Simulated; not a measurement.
Level of theory: DFT PBE, scalar-relativistic, plane waves, PAW. Settings: cutoff 420 eV, Γ-centred meshes spaced at most about 0.3 Å⁻¹ (2π included), Gaussian smearing. No spin polarisation in the final relaxations.

These are static total energies at zero pressure. All come from trial cells, and lower structures may exist.

Task: Order these relaxed structures of ZnBr2 by energy, lowest first, with the energy over the lowest of them.
A.

```
CELL_PARAMETERS angstrom
7.81768 0.00000 0.00000
0.00000 6.61822 0.00000
-1.22487 0.00000 7.76109
ATOMIC_POSITIONS crystal
Zn 0.35916 0.27229 0.05473
Zn 0.64084 0.77229 0.94527
Zn 0.04341 0.97410 0.34832
Zn 0.95659 0.47410 0.65168
Br 0.60217 0.50838 0.15023
Br 0.39783 0.00838 0.84977
Br 0.32905 0.12199 0.33536
Br 0.11771 0.49622 0.94463
Br 0.88229 0.99622 0.05537
Br 0.67095 0.62199 0.66464
Br 0.88257 0.12712 0.55696
Br 0.11743 0.62712 0.44304
```

B.

```
CELL_PARAMETERS angstrom
8.73293 0.00000 0.00000
0.00000 8.73293 0.00000
0.00000 0.00000 6.88259
ATOMIC_POSITIONS crystal
Zn 0.35320 0.00000 0.75000
Zn 0.64680 0.00000 0.25000
Zn 0.00000 0.35320 0.00000
Zn 0.00000 0.64680 0.50000
Br 0.50000 0.13463 0.50000
Br 0.50000 0.86537 0.00000
Br 0.23283 0.23283 0.87500
Br 0.23283 0.76717 0.62500
Br 0.76717 0.23283 0.12500
Br 0.76717 0.76717 0.37500
Br 0.86537 0.50000 0.75000
Br 0.13463 0.50000 0.25000
```

Result: A (0 meV/atom), B (66 meV/atom). Forms: A P2_1; B P4_122. Counting Br atoms around Zn (those within 1.25 times the shortest such distance or 1.15 times the sum of covalent radii): A has Zn 4; B has Zn 4.

Cells relaxed within their symmetry can be saddle points. The P2_1 cell of ZnBr2 came from shaking the P4_122 one. The part of the Crystallography Open Database at hand lists ZnBr2 in space groups No. 142, 166; no cell shown has one of them. Some structure types and database cells were kept out of the candidates from the start, so a known form may be missing.

Timing: of two of the runs behind this (PBE cell relaxation; inputs of 12 atoms), the shorter needed 2.7 min of wall time and the longer 5 min, on one thread of Arm Neoverse V2. Launch command: `dft run input.yaml --threads 1 --pin off --max-ram 2560MiB --backend cpu --events-out ev --progress --plain --runs-dir out`. The hosts were shared, so the times are rough. The program was a development build.
